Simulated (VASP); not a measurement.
# GaAs: two structures compared in the RPA: zincblende and rocksalt

GaAs, F-43m (no. 216), 2 atoms in the cell. PBE, RPA total energies; PAW potentials As_GW, Ga_d_GW (PBE set).

## Input

INCAR.step1:
```
  ISMEAR = 0
  SIGMA = 0.05
  EDIFF = 1E-7
  PREC = Accurate
  LASPH = True
  LREAL = False
  LCHARG = False
  ENCUT = 540
  GGA = PE
  IBRION = 2
  NSW = 40
  ISIF = 3
  EDIFFG = -0.003
  LWAVE = False
```

INCAR.step3:
```
  ISMEAR = 0
  SIGMA = 0.05
  EDIFF = 1E-8
  PREC = Accurate
  LASPH = True
  LREAL = False
  LCHARG = False
  ENCUT = 400
  GGA = PE
  LWAVE = True
  ALGO = Normal
  KPAR = 4
```

INCAR.step4, as INCAR.step3 but for:
```
- LWAVE = True
- ALGO = Normal
+ ALGO = Eigenval
+ NELM = 1
+ LWAVE = False
+ PRECFOCK = Fast
+ LHFCALC = True
+ AEXX = 1.0
+ ALDAC = 0.0
+ AGGAC = 0.0
+ HFRCUT = -1
```

INCAR.step5:
```
  ISMEAR = 0
  SIGMA = 0.05
  EDIFF = 1E-8
  PREC = Accurate
  LASPH = True
  LREAL = False
  LCHARG = False
  ENCUT = 400
  GGA = PE
  ALGO = ACFDT
  NOMEGA = 12
  LWAVE = False
  PRECFOCK = Fast
  ESF_SPLINES = True
```

KPOINTS.step1:
```
k-points
0
Gamma
  10 10 10
```

KPOINTS.step2:
```
k-points
0
Gamma
  11 11 11
```

KPOINTS.step3:
```
k-points
0
Gamma
  7 7 7
```

KPOINTS.step5:
```
k-points
0
Gamma
  4 4 4
```

POSCAR.step1:
```
GaAs
1.0
    0.0000000000      2.8268500000      2.8268500000
    2.8268500000      0.0000000000      2.8268500000
    2.8268500000      2.8268500000      0.0000000000
As Ga
1 1
Direct
    0.0000000000      0.0000000000      0.0000000000
    0.2500000000      0.2500000000      0.2500000000
```

POSCAR.step2:
```
GaAs
1.0
    0.0000000000      2.6566160683      2.6566160683
    2.6566160683      0.0000000000      2.6566160683
    2.6566160683      2.6566160683      0.0000000000
As Ga
1 1
Direct
    0.0000000000      0.0000000000      0.0000000000
    0.5000000000      0.5000000000      0.5000000000
```

Commands (each step's output is kept before the next begins):
```
cat potpaw_PBE.64/As_GW/POTCAR potpaw_PBE.64/Ga_d_GW/POTCAR > POTCAR
cp INCAR.step1 INCAR
cp KPOINTS.step1 KPOINTS
cp POSCAR.step1 POSCAR
mpirun -np 4 vasp_std > vasp.out
cp CONTCAR CONTCAR.first
rm WAVECAR CHG
cp KPOINTS.step2 KPOINTS
cp POSCAR.step2 POSCAR
mpirun -np 4 vasp_std > vasp.out
cp CONTCAR CONTCAR.second
rm WAVECAR CHG
cp CONTCAR.first POSCAR
cp INCAR.step3 INCAR
cp KPOINTS.step3 KPOINTS
mpirun -np 4 vasp_std > vasp.out
cp CONTCAR.first POSCAR
cp INCAR.step4 INCAR
mpirun -np 4 vasp_std > vasp.out
rm WAVECAR CHG
cp CONTCAR.first POSCAR
cp INCAR.step5 INCAR
cp KPOINTS.step5 KPOINTS
mpirun -np 4 vasp_std > vasp.out
rm WAVECAR CHG
cp CONTCAR.second POSCAR
cp INCAR.step3 INCAR
cp KPOINTS.step3 KPOINTS
mpirun -np 4 vasp_std > vasp.out
cp CONTCAR.second POSCAR
cp INCAR.step4 INCAR
mpirun -np 4 vasp_std > vasp.out
rm WAVECAR CHG
cp CONTCAR.second POSCAR
cp INCAR.step5 INCAR
cp KPOINTS.step5 KPOINTS
mpirun -np 4 vasp_std > vasp.out
```

## Result

- RPA energy difference (meV/atom): 244.1

Energy of rocksalt less zincblende, each relaxed in PBE:

| Method | meV/atom |
|---|---|
| PBE | 306.9 |
| Exact exchange, no correlation | 1111 |
| RPA | 244.1 |

Limits: the cutoff lies under the usual one of these potentials, so the numbers hold a basis-set error; the denser form may be a metal, while mesh and exchange kernel are set for an insulator.

VASP 6.6.1 took 1566 s on 4 cores (Intel Xeon Platinum 8259CL @ 2.50GHz (Skylake/Cascade Lake)), a shared host.
